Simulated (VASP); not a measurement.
# ZnCu: relaxation of the cell

ZnCu, Pm-3m (no. 221), 2 atoms in the cell. OptB88-vdW; PAW potentials Zn, Cu (PBE set).

The cell is changed on purpose: volume scaled by 1.03.

What the run is for: cell; Relaxation passes: 3.

## Input

INCAR.step1:
```
GGA = BO
LUSE_VDW = T
AGGAC = 0.0
PARAM1 = 0.1833333333
PARAM2 = 0.22
ISMEAR = 0
SIGMA = 0.04
LWAVE = F
LCHARG = F
NSW = 80
PREC = Accurate
LASPH = T
LREAL = F
ALGO = Normal
EDIFF = 1E-7
NELM = 120
GGA_COMPAT = F
IBRION = 2
ISIF = 3
EDIFFG = -0.002
NELMIN = 4
ENCUT = 780
POTIM = 0.5
```

INCAR.step4, as INCAR.step1 but for:
```
- NSW = 80
- IBRION = 2
- ISIF = 3
- EDIFFG = -0.002
- NELMIN = 4
- POTIM = 0.5
+ ISIF = 2
```

KPOINTS:
```
Automatic mesh
0
Gamma
  12 12 12
  0 0 0
```

POSCAR.step1:
```
ZnCu
1.0
    2.9741603123      0.0000000000      0.0000000000
    0.0000000000      2.9741603123      0.0000000000
    0.0000000000      0.0000000000      2.9741603123
Zn Cu
1 1
Direct
    0.5000000000      0.5000000000      0.5000000000
    0.0000000000      0.0000000000      0.0000000000
```

Commands (each step's output is kept before the next begins):
```
cat potpaw_PBE.64/Zn/POTCAR potpaw_PBE.64/Cu/POTCAR > POTCAR
cp INCAR.step1 INCAR
cp POSCAR.step1 POSCAR
mpirun -np 1 vasp_std > vasp.out
cp CONTCAR POSCAR
mpirun -np 1 vasp_std > vasp.out
cp CONTCAR POSCAR
mpirun -np 1 vasp_std > vasp.out
cp CONTCAR POSCAR
cp INCAR.step4 INCAR
mpirun -np 1 vasp_std > vasp.out
```

## Result

- Volume (A^3): 26.087
- Pressure left (GPa): 0.05
- Ionic steps: 28
- SCF steps in all: 172

Ionic steps (each pass sets up its plane waves anew for its first cell):

| Pass | Step | Energy (eV) | Volume (A^3/atom) | Pressure (GPa) | SCF steps |
|---|---|---|---|---|---|
| 1 | 1 | 1.20173 | 13.1542 | -0.88 | 13 |
| 1 | 2 | 1.20108 | 13.0166 | 0.19 | 8 |
| 1 | 3 | 1.20105 | 13.0373 | 0.06 | 6 |
| 1 | 4 | 1.20105 | 13.0448 | -0.02 | 6 |
| 2 | 5 | 1.20107 | 13.0448 | 0.04 | 13 |
| 2 | 6 | 1.20108 | 13.0504 | -0.07 | 6 |
| 2 | 7 | 1.20107 | 13.0467 | -0.07 | 6 |
| 2 | 8 | 1.20107 | 13.0455 | -0.03 | 5 |
| 2 | 9 | 1.20107 | 13.0452 | -0.03 | 4 |
| 2 | 10 | 1.20107 | 13.0450 | -0.03 | 4 |
| 2 | 19 | 1.20107 | 13.0448 | -0.03 | 4 |
| 2 | 20 | 1.20107 | 13.0448 | -0.03 | 4 |
| 2 | 21 | 1.20107 | 13.0448 | -0.03 | 4 |
| 2 | 22 | 1.20107 | 13.0448 | -0.03 | 4 |
| 2 | 23 | 1.20107 | 13.0448 | -0.03 | 4 |
| 2 | 24 | 1.20107 | 13.0409 | -0.02 | 6 |
| 3 | 25 | 1.20107 | 13.0409 | 0.07 | 13 |
| 3 | 26 | 1.20108 | 13.0515 | -0.08 | 6 |
| 3 | 27 | 1.20107 | 13.0459 | -0.05 | 6 |
| 3 | 28 | 1.20107 | 13.0437 | -0.00 | 5 |

The volume after each pass is 13.0448, 13.0409, 13.0437 A^3/atom.

VASP 6.6.1 took 507 s on 1 core (Intel Xeon 6975P-C (Granite Rapids)), a shared host.
